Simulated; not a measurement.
**Ge started on a Cl site in rocksalt LiCl, 64 atoms, charge −3**

All numbers come from an electronic-structure code (PAW, plane waves, no spin–orbit coupling) at the single k point (¼, ¼, ¼) without its symmetry partners. The atoms were relaxed with PBEsol in a fixed cell; other functionals are single points on those atoms unless said otherwise. The valence top and gap of the host come from its small cell on a dense mesh, with the band extrema sought between the mesh points, lined up by the mean potential, PBEsol gap 6.34 eV, HSE06 gap 7.95 eV, r²SCAN gap 7.46 eV. The charge correction uses an assumed dielectric constant of 11.

Cell: a = 10.133 Å, b = 10.133 Å, c = 10.133 Å, α = 90.00°, β = 90.00°, γ = 90.00°.

Nearest atoms after relaxation, from the placed atom (for vacancies from the middle of the vacant sites): Li at 2.36 Å, Li at 2.36 Å, Li at 2.36 Å, Li at 2.36 Å, Li at 2.36 Å, Li at 2.36 Å.

Chemical potentials μ are those of reference phases of the elements at zero temperature by the same functional (the usual solids, diamond for C, grey Sn, and the molecules H2, N2, O2, F2, Cl2, Br2 and S8).

```tsv
functional	E(defect) − E(host) − Σ nμ + q·E_VBM (eV)	monopole (eV)	alignment (eV)	formation energy at E_F = VBM (eV)	moment (μB)	wall time, shared host
PBEsol	20.14	1.65	0.58	22.37	0 (no spin)	12 s on NVIDIA H100 (relaxation)
```

Task: Estimate the formation energy and moment that HSE06 gives on these atoms.

Result: 25.64 eV at E_F = VBM (23.37 eV before the monopole term 1.65 eV and the alignment 0.62 eV), moment 0 (no spin). r²SCAN gives 24.44 eV.

Task: How does the monopole term follow by hand for this cubic cell?

Result: q²·α·e²/(4πε₀)/(2εL) with the Madelung constant α = 2.837 and e²/4πε₀ = 14.40 eV·Å: 9 × 2.837 × 14.40 / (2 × 11 × 10.133) = 1.65 eV.

HSE06 one-electron levels near the gap (the ten most localised at most), from the host's valence top, not corrected for the charge's images:

```tsv
level (eV)	spin	filling	atoms sharing it	element of the atom with most weight
5.81	both	2.00	5.7	Ge
5.83	both	2.00	5.4	Ge
5.83	both	2.00	5.4	Ge
```

r²SCAN one-electron levels near the gap (the ten most localised at most), from the host's valence top, not corrected for the charge's images:

| level (eV) | spin | filling | atoms sharing it | element of the atom with most weight |
| --- | --- | --- | --- | --- |
| 5.65 | both | 2.00 | 5.6 | Ge |
| 5.70 | both | 2.00 | 5.2 | Ge |
| 5.70 | both | 2.00 | 5.3 | Ge |

All elements are taken at their own reference at once; growth conditions shift these energies, within the limits that competing phases set.

One k point and a cell of this size can leave errors of several tenths of an eV in such numbers.
